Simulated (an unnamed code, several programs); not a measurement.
RbAgI2, ordered on the rocksalt lattice (R-3m) with 4 atoms a cell, relaxed with PBE in the unnamed code (plane waves, PAW): it is trigonal, R-3m (No. 166); a = 4.738 Å, c = 23.954 Å in the conventional setting, 38.80 Å³ an atom. Around Rb lie 6 I at 3.65 Å; around Ag lie 6 I at 3.16 Å; around I lie 3 Ag at 3.16 Å and 3 Rb at 3.65 Å. The cell was then scaled with its shape and fractional coordinates held, which makes it stiffer than a relaxed compression. These are computed values for a spin-unpolarised cell that may be hypothetical; none is a measurement.

```
V (Å³/atom)  E (meV/atom)
     36.475          8.96
     38.803          0.00
     39.968          2.07
     41.132          7.52
```

(1) Pass a cubic E = c₀ + c₁u + c₂u² + c₃u³, with u = V − 39.094 Å³, through these points.

(2) Where is the minimum, and what bulk modulus follows?

(3) Predict the energy and the pressure at the withheld volume, 37.639 Å³.

Answers

(1) c₀ = 0.16, c₁ = +0.977, c₂ = 1.452, c₃ = -0.0780 (meV and Å³).

(2) dE/du = 0 at u = -0.328, so V₀ = 38.77 Å³. B = V₀ d²E/dV² = 38.77 × (2c₂ + 6c₃u) = 38.77 × 3.057 = 119 meV/Å³, and 1 meV/Å³ is 0.16022 GPa: 19 GPa. A third-order Birch-Murnaghan fit to all five points gives 38.76 Å³ and 19 GPa.

(3) With u = -1.455: E ≈ 2.05 meV and P = −dE/dV ≈ +0.60 GPa. The run gives 2.02 meV and, from its stress, +0.60 GPa.

Timing: 5 of the runs behind this (PBE single point; inputs of 4 atoms) needed 5.1 to 5.7 s of wall time each (median 5.4 s), on 2 threads of Arm Neoverse V1. Launch command: `dft run input.yaml --threads 2 --pin off --max-ram 2764MiB --backend cpu --events-out ev --progress --plain --runs-dir out`. The hosts were shared, so the times are rough. The unnamed code was a development build.
